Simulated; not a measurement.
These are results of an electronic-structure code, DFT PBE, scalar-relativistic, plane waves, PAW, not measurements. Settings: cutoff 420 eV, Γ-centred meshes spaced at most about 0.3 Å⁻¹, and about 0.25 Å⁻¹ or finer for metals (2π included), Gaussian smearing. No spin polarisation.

Temperature and zero-point effects are left out.

Compare these two cells of LaZrO3F, each relaxed at this level.

1.

```
CELL_PARAMETERS angstrom
5.83349 0.00000 0.00000
-2.91675 5.05195 0.00000
0.00000 0.00000 3.09294
ATOMIC_POSITIONS crystal
La 0.00000 0.00000 0.00000
Zr 0.66667 0.33333 0.00000
O 0.36764 0.18382 0.50000
O 0.81618 0.18382 0.50000
O 0.81618 0.63236 0.50000
F 0.33333 0.66667 0.00000
```

2.

```
CELL_PARAMETERS angstrom
3.77379 0.00000 0.00000
0.00000 3.92175 0.00000
0.00000 0.00000 5.61488
ATOMIC_POSITIONS crystal
La 0.00000 0.50000 0.50000
Zr 0.50000 0.00000 0.00000
O 0.00000 0.00000 0.22292
O 0.00000 0.00000 0.77708
O 0.50000 0.50000 0.00000
F 0.50000 0.00000 0.50000
```

Question: Which would you expect to be lower, and how large is the difference?

Answer: Cell 2 is lower, by 143 meV/atom. Cell 1 has space group P-6m2 (No. 187), 15.2 Å³/atom and no gap on its mesh; cell 2 has space group Pmmm (No. 47), 13.8 Å³/atom and a gap of 0.99 eV. Counting F or O atoms around La and Zr (for each partner element, those within 1.25 times its shortest distance or 1.15 times the sum of covalent radii, where it is the nearest in units of that sum or under 1.3; a plus sign parts groups by distance over the sum of covalent radii), cell 1 has La 6+3, Zr 6 and cell 2 has La 8, Zr 2+4+2. The denser one is the lower, and pressure would at first widen the difference. In cell 1, La is surrounded by 6 O at 2.42 Å, 2 La at 3.09 Å, 3 F at 3.37 Å and 3 Zr at 3.37 Å; Zr has 6 O at 2.16 Å, 2 Zr at 3.09 Å, 3 F at 3.37 Å and 3 La at 3.37 Å; O has 2 Zr at 2.16 Å, 2 La at 2.42 Å, 2 O at 2.62 Å, 4 O at 3.09–3.22 Å and 4 F at 3.31 Å; around F lie 2 F at 3.09 Å, 12 O at 3.31 Å, 3 Zr at 3.37 Å and 3 La at 3.37 Å. In cell 2, around La lie 4 O at 2.50 Å, 4 F at 2.72 Å, 4 O at 3.38 Å, 4 La at 3.77–3.92 Å and 8 Zr at 3.91 Å; Zr is surrounded by 2 O at 1.96 Å, 4 O at 2.26 Å, 2 F at 2.81 Å, 4 Zr at 3.77–3.92 Å and 8 La at 3.91 Å; around O on a site of symmetry mm2 lie 2 Zr at 2.26 Å, 2 F at 2.45 Å, 2 La at 2.50 Å and 1 O at 2.50 Å; F is surrounded by 4 O at 2.45 Å, 4 La at 2.72 Å and 2 Zr at 2.81 Å; 1 more site not described. Both come from invented guesses.

Kohn–Sham gaps at this level usually fall short of measured ones. Cells relaxed within their symmetry can be saddle points.
